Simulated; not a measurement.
**Na started midway between two neighbours in cubic perovskite SrHfO3, 41 atoms, charge +1**

Level of theory: DFT, PBEsol, PAW, plane waves.

Command:

```sh
dft run in.yaml --threads 8 --pin off --max-ram 118750MiB --runs-dir r --events-out ev --progress --plain --backend cuda --devices 0,
```

The input less its lattice and atoms:

```yaml
crystal:
  symmetry: { detect: false }
kpoints:
  mp_grid: { grid: [1, 1, 1], shift: [0.25, 0.25, 0.25] }
hamiltonian:
  xc: pbesol
total_charge: 1
scf:
  occupations: { method: fermi_dirac, width: 0.01 }
relax:
  f_tol: 0.03
  max_steps: 80
  escape_saddle: false
  adjacent_minimum: "off"
output:
  forces: true
  eigenvalues: true
  populations: true
  charged_corrections: { epsilon: 26 }
```

Start:

```xyz
41
Lattice="8.2111 0.0000 0.0000 0.0000 8.2111 0.0000 0.0000 0.0000 8.2111" Properties=species:S:1:pos:R:3 pbc="T T T"
Sr    8.1738    8.2093    0.0094
Sr    0.0015    8.2066    4.0976
Sr    8.1934    4.1127    8.2006
Sr    0.0199    4.1001    4.1273
Sr    4.0839    0.0119    8.1999
Sr    4.1010    0.0151    4.1071
Sr    4.0882    4.1123    0.0185
Sr    4.9804    4.9663    4.1465
Hf    2.0767    2.0217    2.0648
Hf    2.0473    2.0758    6.1702
Hf    2.0551    6.1406    2.0607
Hf    2.0158    6.1397    6.2083
Hf    6.1402    2.0552    2.0149
Hf    6.1635    2.0741    6.1658
Hf    6.1417    6.1365    2.0655
Hf    6.1392    6.1612    6.1663
O     2.0606    2.0319    8.1983
O     1.2169    1.2210    4.0802
O     2.0892    6.1457    8.2013
O     2.0477    6.1696    4.0927
O     6.1531    2.0692    8.1753
O     6.1537    2.0301    4.0941
O     6.1812    6.1419    0.0018
O     6.1507    6.1493    4.0838
O     0.0071    2.0747    2.0310
O     8.1876    2.0457    6.1466
O     8.1939    6.1650    2.0359
O     0.0142    6.1483    6.1643
O     4.1097    2.0478    2.0429
O     4.1446    2.0612    6.1653
O     4.1164    6.1343    2.0668
O     4.0834    6.1624    6.1522
O     2.0302    8.2010    2.0453
O     2.0439    8.1939    6.1863
O     2.0409    4.1021    2.0575
O     2.0661    4.1363    6.1710
O     6.1280    8.1767    2.0638
O     6.1497    8.1871    6.1900
O     6.1664    4.1229    2.0686
O     6.1689    4.0809    6.1399
Na    3.0924    3.0772    4.1178
```

Steps:

| step | energy less the first (eV) | largest force component (eV/Å) |
| --- | --- | --- |
| start | 0.000 | 15.890 |
| 1 | -7.615 | 6.597 |
| 2 | -10.252 | 4.019 |
| 3 | -12.011 | 1.201 |
| 4 | -12.665 | 0.496 |
| 5 | -13.047 | 0.336 |
| 6 | -13.241 | 0.372 |
| 7 | -13.382 | 0.421 |
| 8 | -13.514 | 0.354 |
| 9 | -13.604 | 0.304 |
| 10 | -13.722 | 0.097 |
| 11 | -13.746 | 0.018 |
| 12 | -13.746 | 0.018 |

A structure on the way, about -10.25 eV from the start:

```
Sr Hf O Na
1.0
     8.21113    0.00000    0.00000
     0.00000    8.21113    0.00000
     0.00000    0.00000    8.21113
Sr Hf O Na
8 8 24 1
Direct
  0.99912 0.00170 0.00283
  0.00246 0.00554 0.50173
  0.00154 0.50177 0.00191
  0.00606 0.50432 0.50249
  0.49854 0.00291 0.99981
  0.50199 0.00947 0.50142
  0.50007 0.50249 0.00196
  0.58128 0.58469 0.50206
  0.24240 0.23993 0.24357
  0.24112 0.24184 0.75730
  0.25290 0.74583 0.25171
  0.25079 0.74595 0.75277
  0.74628 0.25310 0.24900
  0.74658 0.25418 0.74997
  0.75711 0.75672 0.24333
  0.75614 0.75803 0.75924
  0.25675 0.25615 0.99908
  0.18357 0.17697 0.49842
  0.26228 0.72376 0.99991
  0.25323 0.75517 0.49955
  0.72655 0.26269 0.99880
  0.75305 0.24846 0.49916
  0.75188 0.74512 0.00017
  0.75393 0.75482 0.49957
  0.99490 0.24519 0.23142
  0.99399 0.24361 0.76394
  0.00259 0.75014 0.24418
  0.00289 0.74643 0.75298
  0.49370 0.24201 0.26083
  0.49455 0.23972 0.73708
  0.50536 0.74863 0.25283
  0.50417 0.75139 0.74650
  0.24554 0.99424 0.22937
  0.24396 0.99419 0.77037
  0.23967 0.49317 0.26255
  0.24170 0.49400 0.73678
  0.74591 0.00192 0.24406
  0.74787 0.00137 0.75836
  0.75356 0.50530 0.25658
  0.75189 0.50360 0.74315
  0.37693 0.37527 0.50019
```

End:

```xyz
41
Lattice="8.2111 0.0000 0.0000 0.0000 8.2111 0.0000 0.0000 0.0000 8.2111" Properties=species:S:1:pos:R:3 pbc="T T T"
Sr    8.1772    0.2505    0.0029
Sr    8.1853    8.1471    4.1036
Sr    8.1907    4.1043    0.0031
Sr    0.0167    4.0270    4.1013
Sr    4.0940    0.1092    8.2103
Sr    4.0926    8.1106    4.1074
Sr    4.0850    4.1936    8.1966
Sr    4.0841    4.9655    4.1077
Hf    2.0278    2.0615    2.0428
Hf    2.0248    2.0608    6.1706
Hf    1.9875    6.1787    2.0141
Hf    1.9845    6.1794    6.1996
Hf    6.1274    2.0688    2.0488
Hf    6.1278    2.0693    6.1657
Hf    6.1811    6.1758    2.0165
Hf    6.1815    6.1765    6.1975
O     2.1946    2.3285    0.0017
O     1.8719    1.7376    4.1070
O     1.9341    5.7670    0.0013
O     2.1319    6.4959    4.1087
O     5.9487    2.3101    0.0014
O     6.2621    1.7310    4.1070
O     6.2325    5.7768    0.0011
O     6.0307    6.4947    4.1066
O     8.1804    2.3505    1.8908
O     8.1800    2.3538    6.3238
O     8.1883    5.8087    2.2341
O     8.1855    5.8002    5.9809
O     4.0745    1.6156    2.1357
O     4.0727    1.6149    6.0810
O     4.0815    6.4205    1.9637
O     4.0788    6.4194    6.2538
O     1.7142    8.1973    1.7586
O     1.7142    8.1968    6.4556
O     2.3546    4.0902    2.3999
O     2.3605    4.0882    5.8175
O     6.4350    8.1973    1.7648
O     6.4302    8.1973    6.4517
O     5.7896    4.0914    2.3865
O     5.7770    4.0906    5.8316
Na    4.0602    2.5624    4.1098
```

Self-consistency was reached.

Time: 13 s of wall time on one NVIDIA GB300 with 8 processor threads, on a host shared with other runs; peak host memory 1.9 GiB.

(1) How much energy did the relaxation gain, and which atom moved most?

The one k point has no symmetry partners, which can distort the end along one axis.

Results:

(1) 13.75 eV in 12 steps, from a start with small random displacements (neighbours that lie too close to an added atom are first pushed off) (the gain also holds any tilting of the ideal host); atom 41 (Na) moved 1.10 Å, the median atom 0.33 Å (drift of the whole cell removed).
